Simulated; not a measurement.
This input for BiSe in the CsCl-type structure was spoiled on purpose:

```yaml
crystal:
  lattice:
    - [3.7116089398, 0.0, 0.0]
    - [0.0, 3.7116089398, 0.0]
    - [0.0, 0.0, 3.7116089398]
  atoms:
    - { symbol: Bi, position: [0.0, 0.0, 0.0] }
    - { symbol: Se, position: [0.5, 0.5, 0.5] }
basis:
  ecutwfc: 420
  ecutrho_ratio: 4
kpoints:
  mp_grid: { grid: [10, 10, 10] }
hamiltonian:
  xc: pbe
  pseudopotentials: { kind: nc }
scf:
  occupations: { method: gaussian, width: 0.05 }
  max_iter: 75
output:
  forces: true
  stress: true
magnetization:
  spin_polarized: true
  spin_orbit: true
```

Launched as:
```sh
dft run input.yaml --threads 2 --pin off --max-ram 2662MiB --backend cpu --events-out ev --progress --plain --runs-dir out
```

Q: What is wrong with it?

A: Spin-orbit coupling on scalar files. Against the sound input: magnetization: {"spin_polarized": true, "spin_orbit": true}; hamiltonian.pseudopotentials: {"kind": "nc"} (the cap on iterations is only a precaution).

What the program printed:

```
Error: 2 input errors — fix all and re-run
  1. inconsistent input (magnetization.spin_orbit, magnetization.noncollinear): true requires noncollinear: true — spin–orbit coupling acts on 2-spinor wavefunctions; set both flags
  2. inconsistent input (magnetization.spin_orbit, hamiltonian.pseudopotentials.kind): true requires a fully-relativistic hamiltonian.pseudopotentials.kind (nc_fr or paw_fr), or kind: all_electron without datasets and paw, which then solves Dirac's equation on LAPW. paw_fr resolves this project's PAW files (source: dft) by j as it reads them
```

The input was refused before any iteration. Run time: 0.02 s on 2 threads of Arm Neoverse V2, with other jobs on the host, peak memory 0.031 GiB. The run before the change (PBE, 420 eV, 10×10×10 mesh) gave:

| run | P (GPa) | gap on the mesh (eV) | cell moment (μB) | largest force component (eV/Å) |
| --- | --- | --- | --- | --- |
| sound | 0.0 | metal | – | 0.000 |

The start was a prototype's sites filled with these elements. The Crystallography Open Database lists the compound in space group Fm-3m (rock salt), so this is a trial structure.

Of that run: The cell is a metal with an odd number of electrons, and spin polarisation wasn't tried.
